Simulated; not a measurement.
The calculation used DFT PBE, scalar-relativistic, plane waves, PAW. All cells share a 420 eV cutoff and Γ-centred k meshes spaced at most about 0.3 Å⁻¹ (about 0.25 or finer for metals, 2π included). No spin polarisation.

Formation energies are uncorrected and refer to the elements' standard structures at the same level (O₂ as a molecule). The references include grey tin.

Temperature and zero-point effects are left out. Larger cells and other orderings weren't all tried, so the list isn't exhaustive. No dispersion correction is applied, so the spacing and binding between layers, chains or molecules are poorly described. These runs have no spin–orbit coupling, which can matter for Te. The reference form of Te is held partly by dispersion forces, which this level lacks.

A search for Sn2TeO3 gave 5 distinct relaxed structures. Coordination counts O or Te atoms around Sn (for each partner element, those within 1.25 times its shortest distance or 1.15 times the sum of covalent radii, where it is the nearest in units of that sum or under 1.3). Cells relaxed within their symmetry can be saddle points.

Question: What is the best candidate for Sn2TeO3?

Answer: The one with space group P-4m2 (No. 115), reached from: Hf2GaSb3 type (P-4m2). It has a = 3.371 Å, c = 9.631 Å, 18.2 Å³/atom, no gap on the mesh. Around Sn lie 1 O at 2.16 Å and 4 O at 2.46 Å; Te is surrounded by 4 O at 2.38 Å; O on a site of symmetry 2mm has 1 Sn at 2.16 Å, 4 Sn at 2.46 Å and 4 O at 2.84 Å; O on a site of symmetry -4m2 is surrounded by 4 Te at 2.38 Å. Its energy over the elements is −0.74 eV/atom. Whether it is stable depends on the other phases of the system, which aren't compared here. An observed structure of this formula, if there is one, may be missing.

```
Sn Te O
1.0
     3.37134    0.00000    0.00000
     0.00000    3.37134    0.00000
     0.00000    0.00000    9.63137
Sn Te O
2 1 3
Direct
  0.50000 0.00000 0.64414
  0.00000 0.50000 0.35586
  0.50000 0.50000 0.00000
  0.50000 0.00000 0.41962
  0.00000 0.50000 0.58038
  0.00000 0.00000 0.00000
```

Question: How much higher is the P6/mmm structure with 15.5 Å³/atom and coordination Sn 9 (reached from: GdCo3B2 type (P6/mmm))?

Answer: 103 meV/atom. It has no gap on its mesh.

Question: How much higher is the P6mm structure with 18.0 Å³/atom and coordination Sn 3 (reached from: NaSn2Pd3 type (P6mm))?

Answer: 157 meV/atom. It has no gap on its mesh.
